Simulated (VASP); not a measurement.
Here is a VASP 6.6.1 calculation.

Contents of INCAR:

```
SYSTEM = BaO
ALGO     = Normal         ! electronic algorithm
EDIFF    = 1E-7           ! SCF threshold, eV
ENCUT    = 520            ! plane-wave cutoff, eV
GGA      = PE             ! functional
ISIF     = 2              ! what is computed and relaxed
ISMEAR   = 0              ! smearing method
LASPH    = .TRUE.         ! aspherical terms in the spheres
LCHARG   = .FALSE.        ! write CHGCAR
LREAL    = .FALSE.        ! projectors in reciprocal space
LWAVE    = .FALSE.        ! write WAVECAR
NBANDS   = 15             ! bands
NELM     = 60             ! most SCF steps
PREC     = Accurate       ! precision mode
SIGMA    = 0.02           ! smearing width, eV
```

KPOINTS

```
k-points
0
G
  8 8 8
  0 0 0
```

Contents of POSCAR:

```
BaO
1.0
    3.2615000000      0.0000000000      0.0000000000
    0.0000000000      3.2615000000      0.0000000000
    0.0000000000      0.0000000000      3.2615000000
Ba O
1 1
Direct
    0.0000000000      0.0000000000      0.0000000000
    0.5000000000      0.5000000000      0.5000000000
```

Potentials or basis: VASP PAW PBE potentials, release 64 (Ba_sv, O).

Run with:

```bash
$ cat potpaw_PBE.64/Ba_sv/POTCAR potpaw_PBE.64/O/POTCAR > POTCAR
$ mpirun -np 1 vasp_std > vasp.out
```

Problem. Estimate the band gap on the k mesh.

Solution. 1.62 eV, direct.

Problem. Estimate the pressure.

Solution. 9.9 GPa.

Caveat: spin-orbit coupling is left out, which moves the levels of the heavy elements. A hybrid or GW would open this gap; PBE tends to underestimate it.

The PBE single point behind this (2 atoms in its input) took 5.7 s (wall time) on one MPI rank of Intel Xeon 6975P-C (Granite Rapids). The host was shared with other jobs.
